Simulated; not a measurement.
The calculation used an electronic-structure code, DFT PBE, scalar-relativistic, plane waves, PAW. Cutoff 420 eV, Γ-centred 12×8×6 mesh (8-atom cell), Gaussian smearing of 0.02 eV, no spin polarisation.

Formation energies are uncorrected and count from the elements' standard states at the same level.

Question: Propose a candidate for an orthorhombic semiconductor that holds N and 2 more elements, with a gap near 0.5 eV, a formation energy near −1.38 eV/atom and about 11 Å³ per atom, in a cell of 8 atoms. Its symmetry should be Pmmm (No. 47).

Answer: Sc3GaN4, space group Pmmm (No. 47). Sc on a site of symmetry mmm is surrounded by 6 N at 2.25 Å and 2 Ga at 3.13 Å; Sc on a site of symmetry mm2 is surrounded by 6 N at 2.20–2.25 Å, 8 Sc at 3.07–3.19 Å and 4 Ga at 3.15 Å; Ga is surrounded by 6 N at 2.20–2.25 Å, 10 Sc at 3.13–3.15 Å and 2 Ga at 3.16 Å; around N on a site of symmetry mmm lie 6 Sc at 2.24–2.25 Å; 2 more sites not described.

```
Sc Ga N
1.0
     3.15531    0.00000    0.00000
     0.00000    4.49951    0.00000
     0.00000    0.00000    6.25904
Sc Ga N
3 1 4
Cartesian
  0.0000 0.0000 0.0000
  1.5777 2.2498 1.5929
  1.5777 2.2498 4.6661
  0.0000 0.0000 3.1295
  0.0000 2.2498 0.0000
  1.5777 0.0000 1.6015
  0.0000 2.2498 3.1295
  1.5777 0.0000 4.6576
```

The volume per atom is 11.11 Å³ and the density is 4.87 g/cm³. The energy over the elements is −1.376 eV/atom. The gap on the 12×8×6 mesh of the 8-atom cell is 0.54 eV.

It was reached by relaxing an invented guess, and it needn't be the stable form of this composition. Other answers may fit too; this one was computed.

Kohn–Sham gaps at this level usually fall short of measured ones. A later test with randomly moved atoms came back to the same energy, though modes that don't fit the test's cell weren't probed.

Wall time of the runs with 8 atoms in the input, where recorded: PBE single point, 7.9 s; PBE cell relaxation (2 runs), 49 to 70 s each. They ran on one thread of Intel Xeon 6975P-C (Granite Rapids). Launch command: `dft run input.yaml --threads 1 --pin off --max-ram 2560MiB --backend cpu --events-out ev --progress --plain --runs-dir out`. The times give a sense of scale, and aren't a controlled comparison. The hosts were shared, and the program was a development build.
